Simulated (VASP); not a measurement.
# ScAlN2 (P4/mmm) in VASP: notebook, part 2 of 2

VASP 6.6.1. The steps go on from the part before.

## (4) Single point, PBE

This run uses another cell than the first one, of 10.01 Å³/atom, 0.984 times its volume.

The input, INCAR:

```
SYSTEM = ScAlN2
PREC = Accurate ; ENCUT = 520
EDIFF = 1E-6 ; ISMEAR = -1
SIGMA = 0.02 ; LREAL = .FALSE.
LASPH = .TRUE. ; NELM = 100
ALGO = Normal ; ISIF = 2
LWAVE = .FALSE. ; LCHARG = .FALSE.
GGA = PE ; NBANDS = 20
```

The input, KPOINTS:

```
regular mesh
0
G
  8 8 6
  0 0 0
```

The input, POSCAR:

```
ScAlN2
1.0
    3.0446085438      0.0000000000      0.0000000000
    0.0000000000      3.0446085438      0.0000000000
    0.0000000000      0.0000000000      4.3189807876
Sc N Al
1 2 1
Direct
    0.0000000000      0.0000000000      0.0000000000
    0.0000000000      0.0000000000      0.5000000000
    0.5000000000      0.5000000000      0.0000000000
    0.5000000000      0.5000000000      0.5000000000
```

Potentials or basis: VASP PAW PBE potentials, release 64 (Sc_sv, N, Al).

Run with:

```sh
> cat potpaw_PBE.64/Sc_sv/POTCAR potpaw_PBE.64/N/POTCAR potpaw_PBE.64/Al/POTCAR > POTCAR
> mpirun -np 1 vasp_std > vasp.out
```

OUTCAR:

```text
SYSTEM = ScAlN2
   PREC = Accurate
   ENCUT = 520
   EDIFF = 1E-6
   ISMEAR = -1
   LREAL = .FALSE.
   LASPH = .TRUE.
   NELM = 100
   ISIF = 2
   GGA = PE

 ion  position               nearest neighbor table
   1  0.000  0.000  0.000-   3 2.15   3 2.15   3 2.15   3 2.15   2 2.16   2 2.16   4 3.05   4 3.05
                             4 3.05   4 3.05   4 3.05   4 3.05   4 3.05   4 3.05
   2  0.000  0.000  0.500-   4 2.15   4 2.15   4 2.15   4 2.15   1 2.16   1 2.16
   3  0.500  0.500  0.000-   1 2.15   1 2.15   1 2.15   1 2.15   4 2.16   4 2.16
   4  0.500  0.500  0.500-   2 2.15   2 2.15   2 2.15   2 2.15   3 2.16   3 2.16   1 3.05   1 3.05
                             1 3.05   1 3.05   1 3.05   1 3.05   1 3.05   1 3.05

  LATTYP: Found a simple tetragonal cell.
 ALAT       =     3.0446085438
 C/A-ratio  =     1.4185668619

  Lattice vectors:

 A1 = (   3.0446085438,   0.0000000000,   0.0000000000)
 A2 = (   0.0000000000,   3.0446085438,   0.0000000000)
 A3 = (   0.0000000000,   0.0000000000,   4.3189807876)

Analysis of symmetry for initial positions (statically):
=====================================================================
 Subroutine PRICEL returns:
 Original cell was already a primitive cell.

 Routine SETGRP: Setting up the symmetry group for a
 simple tetragonal supercell.

 Subroutine GETGRP returns: Found 16 space group operations
 (whereof 16 operations were pure point group operations)
 out of a pool of 16 trial point group operations.

The static configuration has the point symmetry D_4h.

Analysis of symmetry for dynamics (positions and initial velocities):
=====================================================================
 Subroutine PRICEL returns:
 Original cell was already a primitive cell.

 Routine SETGRP: Setting up the symmetry group for a
[... 120 lines left out ...]
   PSTRESS=    0.0 pullay stress
   NELECT =      24.0000    total number of electrons
   NUPDOWN=      -1.0000    fix difference up-down
   EMIN   =  10.00;   EMAX   =-10.00  energy-range for DOS
   EFERMI =   0.00;   METHOD = LEGACY
   ISMEAR =    -1;   SIGMA  =   0.02  broadening in eV -4-tet -1-fermi 0-gaus
   EFERMI_NEDOS =   21; number of points for ismear=-14 and -15
   IALGO  =     38    algorithm
   IMIX   =      4    mixing-type and parameters
     AMIX     =   0.40;   BMIX     =  1.00
     AMIX_MAG =   1.60;   BMIX_MAG =  1.00
  volume/ion in A,a.u.               =      10.01        67.54
  Fermi-wavevector in a.u.,A,eV,Ry     =   1.380375  2.608531 25.925030  1.905436
  Thomas-Fermi vector in A             =   2.505258
   LORBIT       =      0    0 simple, 1 ext, 2 COOP (PROOUT), +10 PAW based schemes
   GGA     = PE    functional components
   LHFCALC =     F    Hartree Fock is set to
   AEXX    =    0.0000 exact exchange contribution
   IVDW    =     0    specifies the selected vdW correction
   LEPSILON=     F    determine dielectric tensor
   LRPA    =     F    only Hartree local field effects (RPA)
 non-spin polarized calculation
  energy-cutoff  :      520.00
  volume of cell :       40.04
 maximum number of plane-waves:      1092
 NGX is ok and might be reduce to    24
   NGX = 11   NGY = 11   NGZ = 17

 number of electron      24.0000009 magnetization

 Free energy of the ion-electron system (eV)
  ---------------------------------------------------
  ext. energy  EPLUGINS =         0.00000000
  ---------------------------------------------------
  free energy    TOTEN  =       -32.17013660 eV

  energy without entropy =      -32.17013660  energy(sigma->0) =      -32.17013660

 E-fermi :   7.8624     XC(G=0): -12.0057

 val. band max:        7.5127804664   @ k =   0.0000   0.0000   0.0000
 cond. band min:       8.1985073348   @ k =   0.0000   0.0000   0.0000
 fundamental gap:      0.6857268684
 Fermi energy:         7.8624401977

 k-point     1 :       0.0000    0.0000    0.0000
  band No.  band energies     occupation
      1     -40.2457      2.00000
      2     -19.0517      2.00000
      3     -18.7502      2.00000
      4     -18.7502      2.00000
      5      -8.1623      2.00000
      6      -5.7799      2.00000
[... 541 lines left out ...]
     19      16.0770      0.00000
     20      17.2297      0.00000

 [... further k-points ...]
[... 5 lines left out ...]
  --------------------------------------------------------------------------------------
  -------------------------------------------------------------------------------------
  Total        1.0535599      1.0535599      1.1289643      0.0000000     -0.0000000      0.0000000
  in kB       42.1624274     42.1624274     45.1800399      0.0000000     -0.0000000      0.0000000
  external PRESSURE =      43.1682982 kB  Pullay stress =       0.0000000 kB

 VOLUME and BASIS-vectors are now :
 -----------------------------------------------------------------------------
  energy-cutoff  :      520.00
  volume of cell :       40.04
      direct lattice vectors                 reciprocal lattice vectors
     3.044608544  0.000000000  0.000000000     0.328449449  0.000000000  0.000000000
     0.000000000  3.044608544  0.000000000     0.000000000  0.328449449  0.000000000
     0.000000000  0.000000000  4.318980788     0.000000000  0.000000000  0.231536108

 POSITION                                       TOTAL-FORCE (eV/Angst)
 -----------------------------------------------------------------------------------
      0.00000      0.00000      0.00000         0.000000      0.000000      0.000000
      0.00000      0.00000      2.15949         0.000000      0.000000      0.000000
      1.52230      1.52230      0.00000         0.000000      0.000000      0.000000
      1.52230      1.52230      2.15949         0.000000      0.000000      0.000000
 -----------------------------------------------------------------------------------
    total drift:                                0.000000     -0.000000     -0.000000

  FREE ENERGIE OF THE ION-ELECTRON SYSTEM (eV)
  ---------------------------------------------------
  free  energy   TOTEN  =       -32.1701365986 eV

  energy  without entropy=      -32.1701365984  energy(sigma->0) =      -32.17013660
```

Wall time 45 s (1 thread of Intel Xeon Platinum 8488C (Sapphire Rapids), shared host); peak memory 0.18 GiB.

Results:

- Free energy: -32.1701 eV
- Pressure: 4.3 GPa
- Band gap on the k mesh: 0.69 eV, direct

Levels at points of the mesh, in eV from the valence-band top:
```csv
k point,band 10,band 11,band 12,band 13,band 14,band 15
"(0.00, 0.00, 0.00)",-0.04,0.00,0.00,0.69,2.38,3.92
"(0.50, 0.00, 0.00)",-2.90,-1.67,-1.27,4.48,4.72,5.29
"(0.50, 0.50, 0.00)",-1.24,-1.24,-0.76,1.21,1.21,2.13
"(0.00, 0.00, 0.50)",-2.23,-0.47,-0.47,0.96,4.71,5.25
"(0.50, 0.00, 0.50)",-2.85,-1.64,-1.48,4.81,5.19,5.51
"(0.50, 0.50, 0.50)",-2.83,-2.24,-2.24,3.96,3.96,5.56
```

## (5) Single point, r2SCAN

This run uses another cell than the first one, of 10.01 Å³/atom, 0.984 times its volume.

POSCAR is that of step 4.

The input, INCAR.step1:

```
SYSTEM = ScAlN2
PREC = Accurate
ENCUT = 520
ISMEAR = -1
SIGMA = 0.02
LREAL = .FALSE.
LASPH = .TRUE.
NELM = 100
NBANDS = 20
GGA = PE
ALGO = Normal
EDIFF = 1E-4
LWAVE = .TRUE.
LCHARG = .FALSE.
```

The input, INCAR.step2:

```
SYSTEM = ScAlN2
PREC = Accurate
ENCUT = 520
EDIFF = 1E-7
ISMEAR = -1
SIGMA = 0.02
LREAL = .FALSE.
LASPH = .TRUE.
NELM = 100
ALGO = Normal
ISIF = 2
LWAVE = .FALSE.
LCHARG = .FALSE.
METAGGA = R2SCAN
LMIXTAU = .TRUE.
NBANDS = 20
ISTART = 1
```

The input, KPOINTS:

```
Automatic mesh
0
G
  8 8 6
  0 0 0
```

Run with:

```sh
> cat potpaw_PBE.64/Sc_sv/POTCAR potpaw_PBE.64/N/POTCAR potpaw_PBE.64/Al/POTCAR > POTCAR
> cp INCAR.step1 INCAR
> mpirun -np 1 vasp_std > vasp.out
> cp INCAR.step2 INCAR
> mpirun -np 1 vasp_std > vasp.out
```

Wall time 94 s (1 thread of Intel Xeon Platinum 8488C (Sapphire Rapids), shared host); peak memory 0.19 GiB.

Results (log left out):

```
Free energy            : -42.9093 eV
Pressure               : 1.1 GPa
Band gap on the k mesh : 1.13 eV, direct
```

Stress tensor (GPa, compression positive):
```
1.10 0.00 0.00
0.00 1.10 0.00
0.00 0.00 0.97
```

Levels at points of the mesh, in eV from the valence-band top:
```csv
k point,band 9,band 10,band 11,band 12,band 13,band 14,band 15,band 16
"(0.00, 0.00, 0.00)",-2.19,-0.05,0.00,0.00,1.13,3.07,4.41,4.41
"(0.50, 0.00, 0.00)",-4.53,-2.99,-1.71,-1.33,5.00,5.26,5.81,6.99
"(0.50, 0.50, 0.00)",-3.10,-1.27,-1.27,-0.81,1.69,1.69,2.87,6.21
"(0.00, 0.00, 0.50)",-2.27,-2.27,-0.50,-0.50,1.40,5.11,5.82,5.82
"(0.50, 0.00, 0.50)",-3.05,-2.95,-1.69,-1.53,5.49,5.78,6.03,6.06
"(0.50, 0.50, 0.50)",-4.19,-2.93,-2.28,-2.28,4.47,4.47,6.39,6.82
```

Caveat: the PAW data sets were made with another functional, which shifts forces and pressure a little.

## (6) Relaxation of cell and atoms, r2SCAN

The input, POSCAR:

```
ScAlN2
1.0
    3.0598169956      0.0000000000      0.0000000000
    0.0000000000      3.0598169956      0.0000000000
    0.0000000000      0.0000000000      4.3456917870
Sc N Al
1 2 1
Direct
    0.0000000000      0.0000000000      0.0000000000
    0.0000000000      0.0000000000      0.5000000000
    0.5000000000      0.5000000000      0.0000000000
    0.5000000000      0.5000000000      0.5000000000
```

INCAR.step1, as its differences from that of step 5:

```diff
@@ -2,3 +2,3 @@
 PREC = Accurate
-ENCUT = 520
+ENCUT = 600
 ISMEAR = -1
@@ -8,3 +8,2 @@
 NELM = 100
-NBANDS = 20
 GGA = PE
```

The input, INCAR.step2:

```
SYSTEM = ScAlN2
PREC = Accurate
ENCUT = 600
EDIFF = 1E-7
ISMEAR = -1
SIGMA = 0.02
LREAL = .FALSE.
LASPH = .TRUE.
NELM = 100
ALGO = Normal
ISIF = 3
LWAVE = .FALSE.
LCHARG = .FALSE.
METAGGA = R2SCAN
LMIXTAU = .TRUE.
IBRION = 2
NSW = 80
EDIFFG = -0.005
ISTART = 1
```

The input, KPOINTS:

```
regular mesh
0
G
  8 8 6
  0 0 0
```

Potentials or basis: VASP PAW PBE potentials, release 64 (Sc_sv, N, Al).

Run with:

```sh
> cat potpaw_PBE.64/Sc_sv/POTCAR potpaw_PBE.64/N/POTCAR potpaw_PBE.64/Al/POTCAR > POTCAR
> cp INCAR.step1 INCAR
> mpirun -np 1 vasp_std > vasp.out
> cp INCAR.step2 INCAR
> mpirun -np 1 vasp_std > vasp.out
```

It took 3 min on 1 thread of Intel Xeon 6975P-C (Granite Rapids), shared host; peak memory 0.19 GiB.

Results (log left out):

```
Free energy                            : -42.9114 eV
Relaxed volume                         : 10.06 Å³/atom
Relaxed cell                           : a = 3.050 Å, b = 3.050 Å, c = 4.325 Å, α = 90.00°, β = 90.00°, γ = 90.00°
Space group after relaxing (to 0.05 Å) : P4/mmm (No. 123)
Energy gained by relaxing              : 0.9 meV/atom
Ionic steps                            : 5
Pressure after relaxing                : 0.0 GPa
Band gap on the k mesh                 : 1.14 eV, direct
```

The path:
| step | energy change (eV) | largest force (eV/Å) | pressure (GPa) | volume (Å³) |
| --- | --- | --- | --- | --- |
| 1 | 0.0000 | 0.0000 | -2.55 | 40.69 |
| 2 | 0.0007 | 0.0000 | 2.90 | 39.74 |
| 3 | -0.0037 | 0.0000 | -0.01 | 40.23 |
| 4 | -0.0037 | 0.0000 | 0.04 | 40.22 |
| 5 | -0.0037 | 0.0000 | 0.04 | 40.22 |

Final structure:
```yaml
crystal:
  lattice:
    - [3.04951, 0.00000, 0.00000]
    - [0.00000, 3.04951, 0.00000]
    - [0.00000, 0.00000, 4.32524]
  atoms:
    - { symbol: Sc, position: [0.00000, 0.00000, 0.00000] }
    - { symbol: N, position: [0.00000, 0.00000, 0.50000] }
    - { symbol: N, position: [0.50000, 0.50000, 0.00000] }
    - { symbol: Al, position: [0.50000, 0.50000, 0.50000] }
```

Levels at points of the mesh, in eV from the valence-band top:
| k point | band 9 | band 10 | band 11 | band 12 | band 13 | band 14 | band 15 | band 16 |
| --- | --- | --- | --- | --- | --- | --- | --- | --- |
| (0.00, 0.00, 0.00) | -2.18 | -0.05 | 0.00 | 0.00 | 1.14 | 3.02 | 4.40 | 4.40 |
| (0.50, 0.00, 0.00) | -4.51 | -2.97 | -1.71 | -1.32 | 4.98 | 5.24 | 5.79 | 6.96 |
| (0.50, 0.50, 0.00) | -3.09 | -1.27 | -1.27 | -0.81 | 1.70 | 1.70 | 2.84 | 6.18 |
| (0.00, 0.00, 0.50) | -2.26 | -2.26 | -0.50 | -0.50 | 1.41 | 5.09 | 5.80 | 5.80 |
| (0.50, 0.00, 0.50) | -3.03 | -2.93 | -1.68 | -1.52 | 5.46 | 5.76 | 6.01 | 6.04 |
| (0.50, 0.50, 0.50) | -4.17 | -2.92 | -2.28 | -2.28 | 4.46 | 4.46 | 6.35 | 6.79 |

Caveat: the PAW data sets were made with another functional, which shifts forces and pressure a little. A k mesh can miss the band edges.

## (7) Overview

```csv
task,level,cell,cutoff (eV),gap on the mesh (eV),pressure (GPa),relaxed volume (Å³/atom)
single point,PBE,"P4/mmm, 10.17 Å³/atom",520,0.72,0.7,-
relaxation of cell and atoms,PBE,relaxed,600,0.72,0.0,10.20
single point,PBE,"P4/mmm, 10.01 Å³/atom",520,0.69,4.3,-
single point,r2SCAN,"P4/mmm, 10.01 Å³/atom",520,1.13,1.1,-
relaxation of cell and atoms,r2SCAN,relaxed,600,1.14,0.0,10.06
```

Alike in all rows: potentials or basis VASP PAW PBE potentials, release 64 (Sc_sv, N, Al); no spin polarisation; k mesh 8 × 8 × 6; smearing fermi-dirac 0.02 eV.

On the cell as given the gap runs from 0.69 eV (PBE) to 1.13 eV (r2SCAN). The pressure there spans 0.7 GPa (PBE) to 4.3 GPa (PBE); a positive pressure means that this level wants a larger cell, a negative one a smaller.

Caveats: the PAW data sets were made with another functional, which shifts forces and pressure a little (some runs).

Total energies depend on the potentials used, so only differences within one code and one set of settings carry meaning.
